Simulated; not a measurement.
NbTe₂: from a trial structure to a relaxed crystal

These are results of an electronic-structure code, DFT PBE, scalar-relativistic, plane waves, PAW, not measurements. Cutoff 420 eV, Γ-centred k mesh, Gaussian smearing, no spin polarisation in the final step.

The start puts NbTe₂ on the cubic Laves (C15) structure type (Fd-3m, No. 227), with Nb in place of Mg, Te in place of Cu, at a guessed volume.

```
CELL_PARAMETERS angstrom
0.00000 4.41655 4.41655
4.41655 0.00000 4.41655
4.41655 4.41655 0.00000
ATOMIC_POSITIONS crystal
Nb 0.00000 0.00000 0.00000
Nb 0.25000 0.25000 0.25000
Te 0.62500 0.62500 0.62500
Te 0.12500 0.62500 0.62500
Te 0.62500 0.62500 0.12500
Te 0.62500 0.12500 0.62500
```

Steps on the 4×4×4 mesh (6 atoms). 5 of 5 steps are shown, and the free energy counts from the last. Trial steps that were taken back and renewals of the plane-wave basis can be among the rows.

```
step  ΔF (meV/atom) V (Å³/atom) P (GPa)
   1           67.5        28.72    -6.09
   2            5.5        24.72     2.47
   3           -0.1        25.75    -0.54
   4           -0.5        25.55    -0.02
   5            0.0        25.55    -0.02
```

A final relaxation ran on a 8×8×8 mesh. The relaxed crystal, Fd-3m (No. 227):

```
Nb Te
1.0
     0.00000    4.24968    4.24968
     4.24968    0.00000    4.24968
     4.24968    4.24968    0.00000
Nb Te
2 4
Direct
  0.00000 0.00000 0.00000
  0.25000 0.25000 0.25000
  0.62500 0.62500 0.62500
  0.12500 0.62500 0.62500
  0.62500 0.62500 0.12500
  0.62500 0.12500 0.62500
```

For NbTe₂, the volume per atom is 25.58 Å³ and the density is 7.53 g/cm³. The energy over the elements is 1.32 eV/atom. The gap on the 8×8×8 mesh is 0 eV (a metal).

Energies over the elements count from the elements' standard structures at the same level, with no empirical corrections.

The final run used a 8×8×8 mesh on its 6-atom cell and 0.10 eV smearing. For metals, differences of a few meV/atom aren't resolved. Spin–orbit coupling is left out.

A structure relaxed within its symmetry needn't be a true minimum.

Cost: 3 runs of about 1.4 core-minutes in all, on Arm Neoverse V1 (shared hosts).